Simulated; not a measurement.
This NdSb structure is the end of a relaxation. The cell was found from a structure generator's guess, not taken from experiment.

Level of theory: DFT PBE, scalar-relativistic, plane waves, PAW, and for the lanthanide a 4f-in-core norm-conserving potential. Cutoff 660 eV, Γ-centred mesh, Gaussian smearing, no spin polarisation.

```yaml
crystal:
  lattice:
    - [2.13074, -6.01626, 0.00000]
    - [2.13074, 6.01626, 0.00000]
    - [0.00000, 0.00000, 4.81817]
  atoms:
    - { symbol: Nd, position: [0.87531, 0.12469, 0.75000] }
    - { symbol: Nd, position: [0.12469, 0.87531, 0.25000] }
    - { symbol: Sb, position: [0.61305, 0.38695, 0.75000] }
    - { symbol: Sb, position: [0.38695, 0.61305, 0.25000] }
```

Formation energies are uncorrected and refer to the elements' standard structures at the same level.

Problem. What space group does it have?

Solution. Cmcm (No. 63). Conventional cell: a = 4.261 Å, b = 12.033 Å, c = 4.818 Å. Nd has 5 Sb at 3.16–3.22 Å and 2 Sb at 3.57 Å; Sb has 5 Nd at 3.16–3.22 Å, 2 Nd at 3.57 Å and 2 Sb at 3.63 Å.

Problem. How far does it lie from the elements in energy?

Solution. −1.06 eV/atom.

Problem. Is it a metal?

Solution. Yes, bands cross the Fermi level on the 10×10×8 mesh.

Problem. From what recipe could a structure generator have reached it?

Solution. One such recipe: species swapped into a database cell of CrB (Cmcm, No. 63). Other recipes can lead to the same cell.

The last run used a 10×10×8 mesh (in the run's order of axes) for its 4-atom cell and Gaussian smearing of 0.01 eV. These runs have no spin–orbit coupling, which can matter for Sb. A structure relaxed within its symmetry needn't be a true minimum. Another cell of the same search, in Fm-3m, lies 142 meV/atom lower, so this cell isn't the stable form at this level.

The lanthanide is trivalent by construction, without f bands, f moments or other valences. The reference runs of the other elements, and any phases without the lanthanide, used 420 eV, which shifts energies against them by under 10 meV/atom. The lanthanide's reference is the lowest of its hcp, dhcp and fcc cells.

Time and hardware: 3 of the runs behind this (PBE cell relaxation; inputs of 2 to 4 atoms) took 25 s to 3 min of wall time each, on one thread of Intel Xeon Platinum 8375C (Ice Lake). Launch command: `dft run input.yaml --threads 1 --pin off --max-ram 2816MiB --backend cpu --events-out ev --progress --plain --runs-dir out`. The hosts were shared with other jobs. The program was a development build.
